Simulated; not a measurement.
All numbers below come from an electronic-structure code, DFT PBE, scalar-relativistic, plane waves, PAW. Settings: cutoff 420 eV, Γ-centred meshes spaced at most about 0.3 Å⁻¹, and about 0.25 Å⁻¹ or finer for metals (2π included), Gaussian smearing. No spin polarisation.

Temperature and zero-point effects are left out.

Task: Order these relaxed structures of Cd3Ga2O by energy, lowest first, with the energy over the lowest of them.
A.

```xyz
6
Lattice="5.0157 0.0000 0.0000 0.0000 5.0157 0.0000 0.0000 0.0000 8.3653" Properties=species:S:1:pos:R:3 pbc="T T T"
Cd    2.5078    2.5078    4.1827
Cd    2.5078    2.5078    1.4025
Cd    2.5078    2.5078    6.9628
Ga    0.0000    2.5078    4.1827
Ga    2.5078    0.0000    4.1827
O     0.0000    0.0000    4.1827
```

B.

```xyz
6
Lattice="4.7637 0.0000 0.0000 -2.3819 4.1255 0.0000 0.0000 0.0000 5.8684" Properties=species:S:1:pos:R:3 pbc="T T T"
Cd    0.0000    0.0000    2.9342
Cd    0.0000    2.7503    0.0000
Cd    0.0000    2.7503    2.9342
Ga    2.3819    1.3752    1.3682
Ga    2.3819    1.3752    4.5002
O     0.0000    0.0000    0.0000
```

C.

```xyz
6
Lattice="3.3894 0.0000 0.0000 -1.6947 2.9353 0.0000 0.0000 0.0000 12.7522" Properties=species:S:1:pos:R:3 pbc="T T T"
Cd    0.0000    0.0000    2.8215
Cd    1.6947    0.9784    7.6323
Cd    0.0000    1.9569   10.8176
Ga    0.0000    0.0000    0.1553
Ga    1.6947    0.9784    4.9669
O     0.0000    1.9569    8.6749
```

Result: C (0 meV/atom), B (289 meV/atom), A (479 meV/atom). Forms: C P3m1; B P-6m2; A P4/mmm. Counting Cd or Ga atoms around O (for each partner element, those within 1.25 times its shortest distance or 1.15 times the sum of covalent radii, where it is the nearest in units of that sum or under 1.3; the shortest distance is added where it exceeds 1.18 times the sum of covalent radii): C has O 4; B has O 5 from 2.8 Å; A has O 4 from 2.5 Å. All come from invented guesses.

Cells relaxed within their symmetry can be saddle points. Some types were kept out of the candidates beforehand, so the set may lack a known form.
